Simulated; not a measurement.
Ag2ClF as one 4-atom ordering (R-3m) on the rocksalt lattice, relaxed with r2SCAN. The symmetry is R-3m (No. 166, trigonal); conventional cell a = 3.887 Å, c = 15.985 Å, 17.43 Å³ an atom. F has 6 Ag at 2.49 Å; Cl has 6 Ag at 2.75 Å; Ag has 3 F at 2.49 Å and 3 Cl at 2.75 Å.

```cif
data_structure
_symmetry_space_group_name_H-M 'P 1'
_symmetry_Int_Tables_number 1
_cell_length_a 5.7815
_cell_length_b 5.7815
_cell_length_c 5.7815
_cell_angle_alpha 39.282
_cell_angle_beta 39.282
_cell_angle_gamma 39.282
_cell_volume 69.71
loop_
_atom_site_label
_atom_site_type_symbol
_atom_site_fract_x
_atom_site_fract_y
_atom_site_fract_z
_atom_site_occupancy
F1 F 0.00000 0.00000 0.00000 1
Cl1 Cl 0.50000 0.50000 0.50000 1
Ag1 Ag 0.26564 0.26564 0.26564 1
Ag2 Ag 0.73436 0.73436 0.73436 1
```

The questions ask for values computed with an electronic-structure code on this geometry. Values at 0 K without nuclear motion; no magnetic order is allowed, and the phase may be a hypothetical one.

Given (8×8×8 mesh): The r2SCAN gap is direct at Γ: 0.37 eV.

Q: Estimate the gap with PBE on 8×8×8.

A: PBE gives no gap: the lowest nominally empty band dips 0.03 eV below the top of the last filled one (its bottom at F–Γ (0.90 of the way from F), the top at Γ), so the cell is a metal or semimetal at this level.

Q: How does the gap change from r2SCAN to PBE+SOC (8×8×8)?

A: With PBE+SOC the valence top at Γ–T (0.25 of the way from Γ) and the conduction bottom at F–Γ (0.90 of the way from F) reach the same energy, so the least gap is zero; the least direct gap is 0.04 eV. Spin-orbit coupling itself accounts for +0.03 eV.

Q: How does the gap change from r2SCAN to HSE06 (6×6×6)?

A: With HSE06 the gap is 1.43 eV and direct, at Γ. The gap differs by +1.06 eV from r2SCAN's.

Q: Roughly how does the cost of the PBE+SOC run (8×8×8) compare with r2SCAN's (8×8×8)?

A: About 4 times as much (70 core-seconds against 18 core-seconds, on a shared machine).

Only the levels marked +SOC include spin-orbit coupling.
